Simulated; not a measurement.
A crystal relaxed with r2SCAN has space group Cm (No. 8) and a = 10.843 Å, b = 3.260 Å, c = 5.677 Å, β = 99.9°.

```json
{"atom": "Ga", "site": "2a", "x": "0.0041", "y": "0.0000", "z": "0.0078"}
{"atom": "Ga", "site": "2a", "x": "0.4972", "y": "0.0000", "z": "0.4930"}
{"atom": "Ga", "site": "2a", "x": "0.2486", "y": "0.5000", "z": "0.2504"}
{"atom": "Xx", "site": "2a", "x": "0.2510", "y": "0.0000", "z": "0.7510"}
{"atom": "N", "site": "2a", "x": "0.4526", "y": "0.0000", "z": "0.8177"}
{"atom": "N", "site": "2a", "x": "0.4332", "y": "0.5000", "z": "0.3104"}
{"atom": "N", "site": "2a", "x": "0.1858", "y": "0.0000", "z": "0.0829"}
{"atom": "N", "site": "2a", "x": "0.1775", "y": "0.5000", "z": "0.5367"}
```

With r2SCAN the gap is 1.22 eV and direct, at Γ. HSE06 gives a direct gap of 2.00 eV at Γ. The PBE gap is direct at Γ: 0.87 eV. Meshes: r2SCAN 8×8×6, HSE06 6×6×4, PBE 8×8×6.

Q: Which element is Xx?
A. B
B. In
C. Al
D. Tl

A: B. Xx is In: an ordered 8-atom cell of InGa3N4 on the zincblende lattice (Cm). Around Ga lie 4 N at 1.94–2.00 Å; around Ga lie 4 N at 1.93–1.99 Å; around Ga lie 4 N at 1.92–1.97 Å; around In lie 4 N at 2.11–2.15 Å; around N lie 3 Ga at 1.98–1.99 Å and 1 In at 2.15 Å; around N lie 4 Ga at 1.97–2.00 Å; around N lie 3 Ga at 1.94–1.95 Å and 1 In at 2.12 Å; around N lie 2 Ga at 1.92–1.93 Å and 2 In at 2.11 Å.

All values are calculated for a non-magnetic cell, which may be hypothetical.

No spin-orbit coupling is included; it can move band edges with weight on the heavy atoms by tenths of an eV.

The meshes of the hybrids are coarse, so their gaps aren't converged to the digits shown.

Cost: 6 timed runs behind this (inputs of 8 atoms) took 21 s to 5.2 min of wall time each (median 92 s), on 4 threads of Arm Neoverse V2. Of these: PBE band structure, 21 s; r2SCAN single point, 33 s; PBE relaxation, 78 s; r2SCAN relaxation, 1.8 min; HSE06 single point, 5.2 min. The times give a sense of scale, and aren't a controlled comparison. The hosts were shared, and the program was a development build.
